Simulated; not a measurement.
PO₂: energy above lowest point and pressure against volume per atom

All results are calculated (development build). Equation of state of a cubic crystal from periodic Kohn-Sham density functional theory without spin; pressure corrected for the finite basis.

Cell of the first row (space group Fm-3m, No. 225):
```
CELL_PARAMETERS angstrom
0.00000 2.32160 2.32160
2.32160 0.00000 2.32160
2.32160 2.32160 0.00000
ATOMIC_POSITIONS crystal
P 0.00000 0.00000 0.00000
O 0.25000 0.25000 0.25000
O 0.75000 0.75000 0.75000
```

Settings of every row: formula PO2; structure type fluorite; functional r2SCAN; spin treatment none; k mesh 12x12x12; occupation method fermi-dirac; occupation width 0.1 eV; wave cutoff 700 eV; datasets hard PAW; density cutoff ratio 4; xc grid level 2.

Limits: a cubic model structure, not a phase known at ambient conditions; modest k-mesh, values are not fully converged in k; pseudopotentials made with PBE, not this functional; the SCF threshold is loose for a stress in some rows.

| row | volume per atom (Å³) | energy above lowest point (meV/atom) | pressure (GPa) |
| --- | --- | --- | --- |
| 1 | 8.341 | 17.87 | 12.543 |
| 2 | 8.614 | 3.06 | 5.093 |
| 3 | 8.886 | 0 | -1.333 |
| 4 | 9.158 | ? | ? |
| 5 | 9.43 | 22.88 | -11.63 |

Question: what energy above lowest point and pressure should row 4 give?

Worked fit of energy above lowest point. Take u = (V_r/V)^(2/3) − 1 with V_r = 8.75 Å³ an atom, which is twice the finite (Eulerian) strain; such expansions in the strain, on which the Birch-Murnaghan equation of state is built, carry the rest volume and the bulk modulus. The shown rows have u = 0.03243, 0.0105, -0.01023, -0.04867. Least squares give energy above lowest point = 0.165 + 141.27 × u + 12489.7 × u² meV/atom; a straight line predicts inner rows, each left out in turn, worse (root mean square 13 against 0.069 meV/atom). The rows lie off it by -0.01, 0.03, -0.03, 0.01. Its lowest point lies at u = -0.0057, or V = 8.825 Å³ an atom, and the curvature there gives the bulk modulus at fixed shape and fractions, B = (4/9)(1 + u)² E″(u)/V = 199 GPa. The withheld row has u = -0.02993, so the fit gives 0.165 + 141.27 × (-0.02993) + 12489.7 × (-0.02993)² = 7.13 meV/atom.

The calculation gave 7.08 meV/atom. The fit lies 0.05 meV/atom (0.22 % of the column's range) above it; its largest miss of a shown row is 0.03 meV/atom.

Worked fit of pressure. Take u = (V_r/V)^(2/3) − 1 with V_r = 8.75 Å³ an atom, which is twice the finite (Eulerian) strain; such expansions in the strain, on which the Birch-Murnaghan equation of state is built, carry the rest volume and the bulk modulus. The shown rows have u = 0.03243, 0.0105, -0.01023, -0.04867. Least squares give pressure = 1.762 + 309.556 × u + 706.56 × u² GPa; a straight line predicts inner rows, each left out in turn, worse (root mean square 0.73 against 0.0056 GPa). The rows lie off it by -0.001, 0.003, -0.002, 0.000. The pressure vanishes at u = -0.0058, or V = 8.826 Å³ an atom, and there the bulk modulus at fixed shape and fractions is B = −V dP/dV = (2/3)(1 + u) dP/du = 200 GPa. The withheld row has u = -0.02993, so the fit gives 1.762 + 309.556 × (-0.02993) + 706.56 × (-0.02993)² = -6.870 GPa.

The calculation gave -6.869 GPa. The fit lies 0.001 GPa (0.0041 % of the column's range) below it, one unit of the last digit.
